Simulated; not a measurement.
# Sm₂I: competing structures

Computed with DFT PBE, scalar-relativistic, plane waves, PAW, and for the lanthanide a 4f-in-core norm-conserving potential. All cells share a 690 eV cutoff and Γ-centred k meshes spaced at most about 0.3 Å⁻¹ (about 0.25 or finer for metals, 2π included). No spin polarisation.

Formation energies are uncorrected and refer to the elements' standard structures at the same level.

Temperature and zero-point effects are left out. Only the structures computed here compete, so a lower one can exist. The k mesh leaves some 4 meV/atom of noise in the energy of each metallic cell. These runs have no spin–orbit coupling, which can matter for I. In P-3m1, R-3m at 33.3 Å³/atom, R-3m at 33.6 Å³/atom, Fm-3m, P6/mmm an odd number of valence electrons (the lanthanide is held trivalent, its 4f shell in the core) allows no gap without spin; another valence of the lanthanide, a larger cell or a magnetic state could open one. The reference form of I is held partly by dispersion forces, which this level lacks.

Invented guesses were relaxed alike, and ends that match in structure were merged. ΔE counts from the first row. Coordination counts I atoms around Sm (those within 1.25 times the shortest such distance or 1.15 times the sum of covalent radii, 1.27 where that leaves under three). The ends were matched against large subsets of the Crystallography Open Database and the Materials Project, so a missing match doesn't prove that a structure is unreported.

```tsv
#	reached from	type and space group	atoms	Å³/atom	coordination	ΔE (meV/atom)	gap on mesh (eV)	in databases
1	FeCl2 type (C2/m), changed on relaxing	anti-cadmium iodide, P-3m1 (No. 164)	3	33.8	Sm 3	0	0.00	no match
2	MgCl2 type (R-3m)	anti-cadmium chloride, R-3m (No. 166)	3	33.3	Sm 3	6	0.00	no match
3	random cell	R-3m (No. 166)	3	33.6	Sm 3	254	0.00	no match
4	Rb2S type (Fm-3m)	anti-fluorite, Fm-3m (No. 225)	3	33.0	Sm 4	424	0.00	no match
5	CeCd2 type (P6/mmm)	P6/mmm (No. 191)	3	32.0	Sm 6	754	0.00	no match
```

The first two are tied within the noise. The first: Space group P-3m1 (No. 164), trigonal, a = 3.893 Å, c = 7.723 Å. Sm is surrounded by 3 I at 3.36 Å, 3 Sm at 3.54 Å and 6 Sm at 3.89 Å; I has 6 Sm at 3.36 Å and 6 I at 3.89 Å. Its energy over the elements is −0.55 eV/atom. A negative formation energy is needed for stability but isn't enough: competing phases decide. An observed structure of this formula, if there is one, may be missing.

```
CELL_PARAMETERS angstrom
3.89288 0.00000 0.00000
-1.94644 3.37133 0.00000
0.00000 0.00000 7.72344
ATOMIC_POSITIONS crystal
Sm 0.66667 0.33333 0.82298
Sm 0.33333 0.66667 0.17702
I 0.00000 0.00000 0.50000
```

The second: Space group R-3m (No. 166), trigonal, a = 3.837 Å, c = 23.511 Å. Sm is surrounded by 3 I at 3.36 Å, 3 Sm at 3.56 Å and 6 Sm at 3.84 Å; around I lie 6 Sm at 3.36 Å and 6 I at 3.84 Å. Counting I atoms around Sm, the first and the second both have Sm 3. Cells relaxed within their symmetry can be saddle points.

```cif
data_structure
_symmetry_space_group_name_H-M 'P 1'
_symmetry_Int_Tables_number 1
_cell_length_a 8.1442
_cell_length_b 8.1442
_cell_length_c 8.1442
_cell_angle_alpha 27.251
_cell_angle_beta 27.251
_cell_angle_gamma 27.251
_cell_volume 99.93
loop_
_atom_site_label
_atom_site_type_symbol
_atom_site_fract_x
_atom_site_fract_y
_atom_site_fract_z
_atom_site_occupancy
Sm1 Sm 0.22593 0.22593 0.22593 1
Sm2 Sm 0.77407 0.77407 0.77407 1
I1 I 0.00000 0.00000 0.00000 1
```

Some candidate types were left out of the draw beforehand, so a known form may be missing.

The lanthanide is trivalent by construction, without f bands, f moments or other valences. The reference runs of the other elements, and any phases without the lanthanide, used 420 eV, which shifts energies against them by under 10 meV/atom. The lanthanide's reference is the lowest of its hcp, dhcp and fcc cells.
